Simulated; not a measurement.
Computed with an electronic-structure code, DFT PBE, scalar-relativistic, plane waves, PAW. The screen uses 420 eV, coarse Γ-centred meshes (up to 0.6 Å⁻¹ on the start cell), Gaussian smearing of 0.2 eV, tolerances of 0.08 eV/Å and 0.8 GPa and 16 steps at most, with the symmetry of each start kept. No spin polarisation. Energies are free energies per atom, good to about 0.1 eV/atom between metallic cells, end volumes are rough, and groups of ends are read at 0.1 Å.

Two trial cells of BRu4, not yet relaxed:

Cell 1.

```cif
data_structure
_symmetry_space_group_name_H-M 'P6mm'
_symmetry_Int_Tables_number 183
_cell_length_a 4.4038
_cell_length_b 4.4038
_cell_length_c 4.3753
_cell_angle_alpha 90.000
_cell_angle_beta 90.000
_cell_angle_gamma 120.000
_cell_volume 73.48
loop_
_atom_site_label
_atom_site_type_symbol
_atom_site_symmetry_multiplicity
_atom_site_Wyckoff_symbol
_atom_site_fract_x
_atom_site_fract_y
_atom_site_fract_z
_atom_site_occupancy
B1 B 1 a 0.00000 0.00000 0.59885 1
Ru1 Ru 2 b 0.33333 0.66667 0.14897 1
Ru2 Ru 2 b 0.33333 0.66667 0.61098 1
```

Cell 2.

```cif
data_structure
_symmetry_space_group_name_H-M 'P-3m1'
_symmetry_Int_Tables_number 164
_cell_length_a 2.6998
_cell_length_b 2.6998
_cell_length_c 8.6812
_cell_angle_alpha 90.000
_cell_angle_beta 90.000
_cell_angle_gamma 120.000
_cell_volume 54.80
loop_
_atom_site_label
_atom_site_type_symbol
_atom_site_symmetry_multiplicity
_atom_site_Wyckoff_symbol
_atom_site_fract_x
_atom_site_fract_y
_atom_site_fract_z
_atom_site_occupancy
B1 B 1 a 0.00000 0.00000 0.00000 1
Ru1 Ru 2 d 0.33333 0.66667 0.86586 1
Ru2 Ru 2 d 0.33333 0.66667 0.37680 1
```

Q: Compare their energies before and after the relaxation.

A: As given, cell 2 is lower by 1.13 eV/atom. Relaxed, cell 2 is lower by 0.97 eV/atom, so the order holds. Cell 1 goes from P6mm at 14.7 Å³/atom to P6mm at 15.8 Å³/atom and gains 0.60 eV/atom. Cell 2 goes from P-3m1 at 11.0 Å³/atom to P-3m1 at 12.5 Å³/atom and gains 0.43 eV/atom. The closest pair in cell 1 goes from Ru–Ru at 2.02 Å to Ru–Ru at 2.37 Å. The closest pair in cell 2 goes from B–Ru at 1.95 Å to B–Ru at 2.15 Å. At the end: counting Ru atoms around B (those within 1.25 times the shortest such distance or 1.15 times the sum of covalent radii), cell 1 and cell 2 both have B 6.

Time and hardware: of two of the runs behind this (PBE cell relaxation; inputs of 5 atoms), the shorter took 7.9 s of wall time and the longer 21 s, on one thread of Intel Xeon 6975P-C (Granite Rapids). Launch command: `dft run input.yaml --threads 1 --pin off --max-ram 2560MiB --backend cpu --events-out ev --progress --plain --runs-dir out`. The hosts were shared, and the program was a development build.
